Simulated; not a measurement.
This log comes from an electronic-structure code, run on AlGaN2 as one 8-atom ordering (Cm) on the wurtzite lattice. The cell was relaxed beforehand with r2SCAN.

Structure:
```
CELL_PARAMETERS angstrom
5.77188 -1.57240 -0.01857
5.77188 1.57240 -0.01857
-2.54935 0.00000 4.80714
ATOMIC_POSITIONS crystal
Al 0.00009 0.00009 0.33415
Al 0.25231 0.25231 0.91978
N 0.81266 0.81266 0.14027
N 0.06556 0.06556 0.72507
Ga 0.50164 0.50164 0.83368
Ga 0.74939 0.74939 0.41589
N 0.31071 0.31071 0.64979
N 0.55764 0.55764 0.23137
```

Abridged output:
```
scf.n_extra_bands = 6 over 26 filled bands (N_el = 52.0): the run solves 32 bands
Pseudopotential: Al, paw, valence charge 3, recommended cutoff 420 eV (normal)
Pseudopotential: N, paw, valence charge 5, recommended cutoff 420 eV (normal)
Pseudopotential: Ga, paw, valence charge 13, recommended cutoff 420 eV (normal)
Functional definition: PBE
Crystal: 8 atoms, lattice volume = 87.107 Å³
Basis set: ecut = 420 eV, 1689 PW (Γ)
Symmetry: 2 space group operations
Space group: Cm (ITA 8)
k-points: 114 of 384 (time reversal used)
preconditioner: auto → Resta (q_TF=auto, 2.504 Å⁻¹)  ε∞=4.6  [insulator: Δε(μ)=2.964 eV  σ=0.020 eV  ℏωp=28.7 eV]
SCF 1 converged in 7 iterations: F = -10184.254022 eV  dr2 = 1.36e-8
SCF converged after 7 iterations
Free energy (F): -10184.254022 eV
Fermi energy:    10.022791 eV
--- Per-component energies (eV) ---
  E_band       = 5.726082
  E_kinetic    = 814.095284
  E_local      = -5023.623792
  E_nonlocal   = 1059.903192
  E_hartree    = 2280.777314
  E_xc         = -461.597002
  E_vxc        = -484.663547
  E_paw        = -5431.228831
  E_vpaw       = -921.542557
  E_ewald      = -3422.580441
--- Forces (eV/Å), atoms counted from 1 ---
  atom   1  Al    -0.00788      0.00000    -0.00039
  atom   2  Al      0.00236      0.00000      0.01599
  atom   3  N       0.05513      0.00000    -0.04743
  atom   4  N       0.08705      0.00000    -0.03552
  atom   5  Ga      0.00832      0.00000    -0.00322
  atom   6  Ga    -0.00347      0.00000    -0.01719
  atom   7  N     -0.05543      0.00000      0.05214
  atom   8  N     -0.08607      0.00000      0.03559
--- Stress (GPa, compression-positive) ---
        5.437849       0.000000       0.006905
        0.000000       5.467196       0.000000
        0.006903       0.000000       5.426803
  P = ⅓ Tr σ = 5.4439 GPa (54.439 kbar)
--- Band table (eV; the first three rows and the last of 114) ---
  k-point 0: bands = […, 6.8762, 7.6231, 7.6484, 8.3868, 8.4696, 8.5378, 11.5049, 13.2259, 13.5588, 14.0507, …]
  k-point 1: bands = […, 7.0590, 7.2352, 7.5689, 7.8474, 8.3763, 8.4125, 12.0991, 13.2773, 13.8935, 14.4109, …]
  k-point 2: bands = […, 6.6976, 7.0947, 7.4013, 7.5781, 8.1165, 8.2256, 13.0948, 13.5828, 14.5946, 15.1459, …]
  k-point 113: bands = […, 6.7409, 7.1173, 7.4357, 7.5934, 8.0430, 8.1233, 13.6329, 13.8921, 15.2717, 15.5577, …]
```

Question: What input produced it? Give the YAML, leaving the band path aside.

Answer:
```yaml
crystal:
  # lattice and atoms as above
kpoints:
  mp_grid: { grid: [8, 8, 6] }
hamiltonian:
  xc: pbe
scf:
  occupations: { method: fermi_dirac, width: 0.02 }
  n_extra_bands: 6
output:
  forces: true
  stress: true
  eigenvalues: true
```
A single point prints forces and stress when the output block asks for them. Keys that aren't typed take their defaults; thresholds and the kind of smearing can't be read off these lines.

Command: `dft run input.yaml --threads 4 --pin off --max-ram 6451MiB --backend cpu --events-out ev --progress --plain --runs-dir out`. Wall time 13 s on 4 threads of Arm Neoverse V1, with other jobs on the host, load about 0.3 per core; peak host memory 0.54 GiB.

Simulation only: spin-unpolarised, and no claim that this is the phase found in nature.

Spin-orbit coupling is left out.
